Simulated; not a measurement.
Method: DFT PBE, scalar-relativistic, plane waves, PAW. Settings: cutoff 420 eV, Γ-centred meshes spaced at most about 0.3 Å⁻¹, and about 0.25 Å⁻¹ or finer for metals (2π included), Gaussian smearing. No spin polarisation in the final relaxations.

Temperature and zero-point effects are left out. All come from trial cells, and lower structures may exist.

Problem. Which of these relaxed structures of HfAl3N4 is the lowest in energy?
A.

```
Hf Al N
1.0
    -2.14822    2.14822    4.17349
     2.14822   -2.14822    4.17349
     2.14822    2.14822   -4.17349
Hf Al N
1 3 4
Direct
  0.50000 0.50000 0.00000
  0.00000 0.00000 0.00000
  0.75000 0.25000 0.50000
  0.25000 0.75000 0.50000
  0.76632 0.76632 0.00000
  0.23368 0.23368 0.00000
  0.50000 0.00000 0.50000
  0.00000 0.50000 0.50000
```

B.

```
Hf Al N
1.0
     1.47788    0.85325    9.87806
    -1.47788    0.85325    9.87806
     0.00000   -1.70651    9.87806
Hf Al N
1 3 4
Direct
  0.00000 0.00000 0.00000
  0.24589 0.24589 0.24589
  0.50000 0.50000 0.50000
  0.75411 0.75411 0.75411
  0.61712 0.61712 0.61712
  0.87281 0.87281 0.87281
  0.12719 0.12719 0.12719
  0.38288 0.38288 0.38288
```

Solution. B. It has Hf and Al ordered on rock salt sites, space group R-3m (No. 166); the next, A, with Hf and Al ordered on rock salt sites, space group I4/mmm (No. 139), lies 179 meV/atom higher. Counting N atoms around Al and Hf (those within 1.25 times the shortest such distance or 1.15 times the sum of covalent radii; a plus sign parts nearer from farther groups; a slash parts the counts of unlike sites), the lowest has Hf 6, Al 6 and the next has Hf 6, Al 2+4/6.

Spin–orbit coupling, which can matter for Hf, is left out. Cells relaxed within their symmetry can be saddle points. Some candidate types were left out of the draw beforehand, so a known form may be missing.

Of two of the runs behind this (PBE cell relaxation; inputs of 8 atoms), the shorter took 1.8 min of wall time and the longer 1.9 min, on one thread of Intel Xeon Platinum 8375C (Ice Lake). Launch command: `dft run input.yaml --threads 1 --pin off --max-ram 2560MiB --backend cpu --events-out ev --progress --plain --runs-dir out`. The hosts were shared with other jobs. The program was a development build.
